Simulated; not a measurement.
# MoSi2-type ThSi2

Method: PBE, scalar-relativistic; no spin polarisation; PAW, 420 eV, 7×7×7 k-mesh, Gaussian smearing of 0.05 eV. The datasets are the program's generated set soft_2.

```xyz
6
Lattice="-1.7243 1.7243 5.1613 3.4485 -3.4485 10.3225 1.7243 1.7243 -5.1613" Properties=species:S:1:pos:R:3 pbc="T T T"
Th    0.0000    0.0000    0.0000
Si    0.0000    0.0000    3.0488
Si    0.0000    0.0000    7.2737
Th    1.7243   -1.7243    5.1613
Si    1.7243   -1.7243    8.2101
Si    1.7243   -1.7243   12.4350
```

The start was a prototype's sites filled with these elements. The Crystallography Open Database lists the compound in space group P6/mmm, so this is a trial structure.

The cell above (space group I4/mmm at a tolerance of 0.05 Å) comes from a relaxation within its symmetry on a finer mesh. All atoms were then moved at random (spread 0.15 Å) and the cell was relaxed without symmetry at fixed volume.

A non-hydrostatic stress of up to 0.4 GPa remains in this cell.

Task: What does it relax into?

Result: It doesn't stay. The energy falls by 7.2 meV/atom and the symmetry goes from I4/mmm to Fmmm (No. 69, tolerance 0.05 Å). It stays metallic.

The relaxed cell:

```xyz
6
Lattice="-1.8027 1.8115 5.1438 3.6290 -3.6342 10.2993 1.6372 1.6516 -5.1457" Properties=species:S:1:pos:R:3 pbc="T T T"
Th    0.0292   -0.0329    0.0562
Si    0.0313   -0.0333    3.1168
Si    0.0384   -0.0385    7.2887
Th    1.8437   -1.8510    5.2059
Si    1.8472   -1.8522    8.2668
Si    1.8522   -1.8550   12.4391
```

Conventional cell at that tolerance: a = 4.66 Å, b = 5.12 Å, c = 10.29 Å, α = 90.00°, β = 90.00°, γ = 90.00°.

For elements this heavy, spin–orbit coupling would shift levels and gaps; it isn't included here. The k-mesh is coarse, so small energy differences aren't converged.

Wall-clock times with 6 atoms in the input, where recorded: PBE single point, 25 s; PBE fixed-volume relaxation, 14 min. They ran on 2 threads (processor not recorded). Launch command: `dft run input.yaml --threads 2 --pin off --max-ram 2662MiB --backend cpu --events-out ev --progress --plain --runs-dir out`. Each time covers all that its run computed. The program was a development build.
